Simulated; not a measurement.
Level of theory: DFT PBE, scalar-relativistic, plane waves, PAW. All cells share a 420 eV cutoff and Γ-centred k meshes spaced at most about 0.3 Å⁻¹ (about 0.25 or finer for metals, 2π included). No spin polarisation in the final relaxations.

All energies are static (0 K, no zero-point motion).

Compare these two cells of LaLuF₂, each relaxed at this level.

1.

```yaml
crystal:
  lattice:
    - [3.51107, 0.00000, 0.00000]
    - [0.00000, 3.51107, 0.00000]
    - [0.00000, 0.00000, 7.12800]
  atoms:
    - { symbol: La, position: [0.50000, 0.50000, 0.00000] }
    - { symbol: Lu, position: [0.50000, 0.50000, 0.50000] }
    - { symbol: F, position: [0.00000, 0.00000, 0.00000] }
    - { symbol: F, position: [0.00000, 0.00000, 0.50000] }
```

2.

```yaml
crystal:
  lattice:
    - [4.09774, -1.66586, 0.00000]
    - [4.09774, 1.66586, 0.00000]
    - [-3.54389, 0.00000, 5.63016]
  atoms:
    - { symbol: La, position: [0.50000, 0.50000, 0.50000] }
    - { symbol: Lu, position: [0.00000, 0.00000, 0.00000] }
    - { symbol: F, position: [0.69446, 0.69446, 0.29899] }
    - { symbol: F, position: [0.30554, 0.30554, 0.70101] }
```

Problem. Which form is favoured at zero pressure, and by what margin per atom?

Solution. Cell 2 is lower, by 200 meV/atom. Cell 1 has space group P4/mmm (No. 123), 22.0 Å³/atom and no gap on its mesh; cell 2 has space group C2/m (No. 12), 19.2 Å³/atom and no gap. Counting F atoms around La and Lu (those within 1.25 times the shortest such distance or 1.15 times the sum of covalent radii), cell 1 has La 4, Lu 4 and cell 2 has La 6, Lu 4. The denser one is the lower, and pressure would at first widen the difference. In cell 1, La has 4 F at 2.48 Å, 4 La at 3.51 Å and 2 Lu at 3.56 Å; Lu has 4 F at 2.48 Å, 4 Lu at 3.51 Å and 2 La at 3.56 Å; around F on its first site lie 4 La at 2.48 Å; 1 more site not described. In cell 2, La is surrounded by 6 F at 2.57–2.70 Å, 2 La at 3.33 Å and 6 Lu at 3.65–3.72 Å; Lu has 4 F at 2.43 Å, 2 Lu at 3.33 Å and 6 La at 3.65–3.72 Å; around F lie 2 Lu at 2.43 Å, 3 La at 2.57–2.70 Å and 2 F at 2.86 Å. Both come from invented guesses. A third cell relaxed alike, in P6_3/mmc, lies 250 meV/atom below the lower of the two.

Cells relaxed within their symmetry can be saddle points.

Run times: 3 of the runs behind this (PBE cell relaxation; inputs of 4 to 8 atoms) needed 2.5 to 26 min of wall time each, on one thread of Intel Xeon at 2.7 GHz. Launch command: `dft run input.yaml --threads 1 --pin off --max-ram 2560MiB --backend cpu --events-out ev --progress --plain --runs-dir out`. The hosts were shared with other jobs. The program was a development build.
